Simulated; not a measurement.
Li7Cl8: reading a single point

```
Li Cl
1.0
     0.00000    5.12664    5.12664
     5.12664    0.00000    5.12664
     5.12664    5.12664    0.00000
Li Cl
7 8
Direct
  0.00000 0.00000 0.50000
  0.00000 0.50000 0.00000
  0.00000 0.50000 0.50000
  0.50000 0.00000 0.00000
  0.50000 0.00000 0.50000
  0.50000 0.50000 0.00000
  0.50000 0.50000 0.50000
  0.25000 0.25000 0.25000
  0.25754 0.25754 0.74246
  0.25754 0.74246 0.25754
  0.25754 0.74246 0.74246
  0.74246 0.25754 0.25754
  0.74246 0.25754 0.74246
  0.74246 0.74246 0.25754
  0.75000 0.75000 0.75000
```

Single point with r2SCAN, collinear spin. Cutoff 500 eV, PAW datasets, 4×4×4 Γ-centred k mesh, fermi-dirac filling (width 0.1 eV).

The state carries no moments; the state need not be the lowest.

Question: How is the charge shared?

Answer: Bader charges in e: Li +0.91, Cl -0.87 to -0.77. In the mean Li gives up most and Cl takes most.

Question: Metal or insulator?

Answer: It is a metal, with about 8.3 states/eV a cell as the mean within 0.25 eV of the Fermi level, mostly Cl p (100 %).

Question: Which atom feels the largest force, and which way?

Answer: The largest is on Cl9 (and as large on other atoms): 0.14 eV/Å, components (0.00, 0.00, -0.14). It makes 180° with the line to a nearest neighbour, Li7 at 2.49 Å, pointing away from it.

Question: Describe some of the short contacts.

Answer: Li–Cl at 2.49 Å: least valence density 0.09 e/Å³ and ELF 0.02 there. Both are smooth PAW fields, read partly inside the augmentation spheres.

Origin: a cell with a point defect, so it need not be a known compound. Caveats: an odd electron count with no moments left, so an order that this cell can't hold may lie lower.

Time and hardware: the run behind this (15 atoms in its input) took 50 s of wall time on 2 threads (processor not recorded). The program was a development build.
